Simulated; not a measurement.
Input, command and steps of a relaxation.

```yaml
crystal:
  lattice:
    - [4.9304953988, 0.0, 0.0]
    - [0.0, 4.9304953988, 0.0]
    - [0.0, 0.0, 3.1757370233]
  atoms:
    - { symbol: B, position: [0.0, 0.0, 0.0] }
    - { symbol: B, position: [0.5, 0.5, 0.5] }
    - { symbol: Pd, position: [0.306, 0.306, 0.0] }
    - { symbol: Pd, position: [0.194, 0.806, 0.5] }
    - { symbol: Pd, position: [0.694, 0.694, 0.0] }
    - { symbol: Pd, position: [0.806, 0.194, 0.5] }
basis:
  ecutwfc: 420
kpoints:
  mp_grid: { grid: [4, 4, 6] }
hamiltonian:
  xc: pbe
scf:
  occupations: { method: gaussian, width: 0.1 }
  lower_state_search: "off"
output:
  forces: true
  stress: true
  eigenvalues: true
relax:
  adjacent_minimum: "off"
  f_tol: 0.04
  max_steps: 70
  cell: { stress_tol: 0.4 }
```

```bash
dft run input.yaml --threads 1 --pin off --max-ram 2560MiB --backend cpu --events-out ev --progress --plain --runs-dir out
```

The calculation used an electronic-structure code, DFT PBE, scalar-relativistic, plane waves, PAW.

Of 4 frames 4 are shown, positions in Å and forces in eV/Å; the SCF threshold varies from step to step. Steps run on the plane waves of an earlier cell, with a Pulay correction in the pressure. The basis is chosen afresh for the last frame, the zero of the energies, and at times for earlier ones too; energy and pressure step there, also at an unchanged geometry.

```xyz
6
Lattice="4.9305 0.0000 0.0000 0.0000 4.9305 0.0000 0.0000 0.0000 3.1757" Properties=species:S:1:pos:R:3:forces:R:3 pbc="T T T" step=1 free_energy_over_end_meV_per_atom=14.03 pressure_GPa=5.68
B     0.0000    0.0000    0.0000    0.0000    0.0000    0.0000
B     2.4652    2.4652    1.5879    0.0000    0.0000    0.0000
Pd    1.5087    1.5087    0.0000   -0.4581   -0.4581    0.0000
Pd    0.9565    3.9740    1.5879    0.4581   -0.4581    0.0000
Pd    3.4218    3.4218    0.0000    0.4581    0.4581    0.0000
Pd    3.9740    0.9565    1.5879   -0.4581    0.4581    0.0000
6
Lattice="5.0246 0.0000 0.0000 0.0000 5.0246 0.0000 0.0000 0.0000 3.1354" Properties=species:S:1:pos:R:3:forces:R:3 pbc="T T T" step=2 free_energy_over_end_meV_per_atom=0.37 pressure_GPa=0.01
B     0.0000    0.0000    0.0000    0.0000    0.0000    0.0000
B     2.5123    2.5123    1.5677    0.0000    0.0000    0.0000
Pd    1.5158    1.5158    0.0000   -0.0431   -0.0431    0.0000
Pd    0.9965    4.0280    1.5677    0.0431   -0.0431    0.0000
Pd    3.5088    3.5088    0.0000    0.0431    0.0431    0.0000
Pd    4.0280    0.9965    1.5677   -0.0431    0.0431    0.0000
6
Lattice="5.0206 0.0000 0.0000 0.0000 5.0206 0.0000 0.0000 0.0000 3.1394" Properties=species:S:1:pos:R:3:forces:R:3 pbc="T T T" step=3 free_energy_over_end_meV_per_atom=0.26 pressure_GPa=0.00
B     0.0000    0.0000    0.0000    0.0000    0.0000    0.0000
B     2.5103    2.5103    1.5697    0.0000    0.0000    0.0000
Pd    1.5137    1.5137    0.0000   -0.0296   -0.0296    0.0000
Pd    0.9967    4.0240    1.5697    0.0296   -0.0296    0.0000
Pd    3.5070    3.5070    0.0000    0.0296    0.0296    0.0000
Pd    4.0240    0.9967    1.5697   -0.0296    0.0296    0.0000
6
Lattice="5.0206 0.0000 0.0000 0.0000 5.0206 0.0000 0.0000 0.0000 3.1394" Properties=species:S:1:pos:R:3:forces:R:3 pbc="T T T" step=4 free_energy_over_end_meV_per_atom=0.00 pressure_GPa=0.00
B     0.0000    0.0000    0.0000    0.0000    0.0000    0.0000
B     2.5103    2.5103    1.5697    0.0000    0.0000    0.0000
Pd    1.5137    1.5137    0.0000   -0.0299   -0.0299    0.0000
Pd    0.9967    4.0240    1.5697    0.0299   -0.0299    0.0000
Pd    3.5070    3.5070    0.0000    0.0299    0.0299    0.0000
Pd    4.0240    0.9967    1.5697   -0.0299    0.0299    0.0000
```

The start puts this composition into another compound's structure type, which needn't suit it. At the end the space group is P4_2/mnm (tolerance 0.05 Å).

The run took 9.6 s on 1 thread of Intel(R) Xeon(R) 6975P-C (Granite Rapids), with other jobs on the host, peak memory 0.43 GiB.

The k mesh is coarse.